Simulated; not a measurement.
All numbers below come from DFT PBE, scalar-relativistic, plane waves, PAW. Settings: cutoff 420 eV, Γ-centred meshes spaced at most about 0.3 Å⁻¹, and about 0.25 Å⁻¹ or finer for metals (2π included), Gaussian smearing. No spin polarisation.

These are static total energies at zero pressure.

Question: Order these relaxed structures of Ti3SiN4 by energy, lowest first, with the energy over the lowest of them.
A.

```cif
data_structure
_symmetry_space_group_name_H-M 'Pmm2'
_symmetry_Int_Tables_number 25
_cell_length_a 2.9917
_cell_length_b 8.3014
_cell_length_c 3.0570
_cell_angle_alpha 90.000
_cell_angle_beta 90.000
_cell_angle_gamma 90.000
_cell_volume 75.92
loop_
_atom_site_label
_atom_site_type_symbol
_atom_site_symmetry_multiplicity
_atom_site_Wyckoff_symbol
_atom_site_fract_x
_atom_site_fract_y
_atom_site_fract_z
_atom_site_occupancy
Ti1 Ti 2 h 0.50000 0.26064 0.00267 1
Ti2 Ti 1 b 0.00000 0.50000 0.50522 1
Si1 Si 1 a 0.00000 0.00000 0.39267 1
N1 N 1 d 0.50000 0.50000 0.00347 1
N2 N 2 g 0.00000 0.78094 0.51160 1
N3 N 1 c 0.50000 0.00000 0.07005 1
```

B.

```cif
data_structure
_symmetry_space_group_name_H-M 'P4/mmm'
_symmetry_Int_Tables_number 123
_cell_length_a 2.9735
_cell_length_b 2.9735
_cell_length_c 8.4009
_cell_angle_alpha 90.000
_cell_angle_beta 90.000
_cell_angle_gamma 90.000
_cell_volume 74.28
loop_
_atom_site_label
_atom_site_type_symbol
_atom_site_symmetry_multiplicity
_atom_site_Wyckoff_symbol
_atom_site_fract_x
_atom_site_fract_y
_atom_site_fract_z
_atom_site_occupancy
Ti1 Ti 2 g 0.00000 0.00000 0.73858 1
Ti2 Ti 1 d 0.50000 0.50000 0.50000 1
Si1 Si 1 c 0.50000 0.50000 0.00000 1
N1 N 1 b 0.00000 0.00000 0.50000 1
N2 N 2 h 0.50000 0.50000 0.22301 1
N3 N 1 a 0.00000 0.00000 0.00000 1
```

C.

```cif
data_structure
_symmetry_space_group_name_H-M 'Pm-3m'
_symmetry_Int_Tables_number 221
_cell_length_a 4.2472
_cell_length_b 4.2472
_cell_length_c 4.2472
_cell_angle_alpha 90.000
_cell_angle_beta 90.000
_cell_angle_gamma 90.000
_cell_volume 76.61
loop_
_atom_site_label
_atom_site_type_symbol
_atom_site_symmetry_multiplicity
_atom_site_Wyckoff_symbol
_atom_site_fract_x
_atom_site_fract_y
_atom_site_fract_z
_atom_site_occupancy
Ti1 Ti 3 c 0.50000 0.00000 0.50000 1
Si1 Si 1 a 0.00000 0.00000 0.00000 1
N1 N 3 d 0.00000 0.50000 0.00000 1
N2 N 1 b 0.50000 0.50000 0.50000 1
```

Answer: A (0 meV/atom), B (31 meV/atom), C (147 meV/atom). Forms: A Pmm2; B P4/mmm; C Pm-3m. Counting N atoms around Si and Ti (those within 1.25 times the shortest such distance or 1.15 times the sum of covalent radii; a plus sign parts nearer from farther groups; a slash parts the counts of unlike sites): A has Ti 6, Si 4; B has Ti 4+2/6, Si 2+4; C has Ti 6, Si 6. Origin: A, invented, then shaken at random and relaxed again; B and C, invented. Shaken at random and relaxed again, B falls into A, 31 meV/atom lower, so it is a saddle point or a shallow minimum.

Cells without such a test can be saddle points. Some candidate types were left out of the draw beforehand, so a known form may be missing.
